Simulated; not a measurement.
Below is a relaxed structure of InAs. The cell was found from a structure generator's guess, not taken from experiment.

Computed with DFT PBE, scalar-relativistic, plane waves, PAW. Cutoff 420 eV, Γ-centred mesh, Gaussian smearing, no spin polarisation.

```xyz
2
Lattice="4.0155 0.0000 0.0000 -2.0077 3.4775 0.0000 0.0000 0.0000 3.5442" Properties=species:S:1:pos:R:3 pbc="T T T"
In    0.0000    0.0000    0.0000
As    2.0077    1.1592    1.7721
```

Formation energies are uncorrected and refer to the elements' standard structures at the same level.

Question: Find its symmetry and describe it.

Answer: P-6m2 (No. 187), the tungsten carbide type. Conventional cell: a = 4.015 Å, c = 3.544 Å. In has 6 As at 2.92 Å; As has 6 In at 2.92 Å.

Question: What is its formation energy per atom?

Answer: +0.07 eV/atom. A positive value: parting into the elements would lower its energy.

Question: Is it a metal?

Answer: Yes, bands cross the Fermi level on the 18×18×16 mesh.

The last run used an 18×18×16 mesh (in the run's order of axes) for its 2-atom cell and Gaussian smearing of 0.10 eV. The reference form of As is held partly by dispersion forces, which this level lacks. This cell was reached by moving the atoms of another relaxed cell at random and relaxing again, last within the group found; it had no such test of its own. Another cell of InAs relaxed alike, in P6_3/mmc, lies 50 meV/atom lower, so this cell isn't the stable form at this level.

Wall time of the runs, where recorded: PBE single point (4 atoms), 14 s; PBE cell relaxation (3 runs, 2 to 4 atoms), 99 s to 1.9 min each. They ran on one thread of Arm Neoverse V1. Launch command: `dft run input.yaml --threads 1 --pin off --max-ram 2560MiB --backend cpu --events-out ev --progress --plain --runs-dir out`. This isn't a like-for-like benchmark. The hosts were shared with other jobs. The program was a development build.
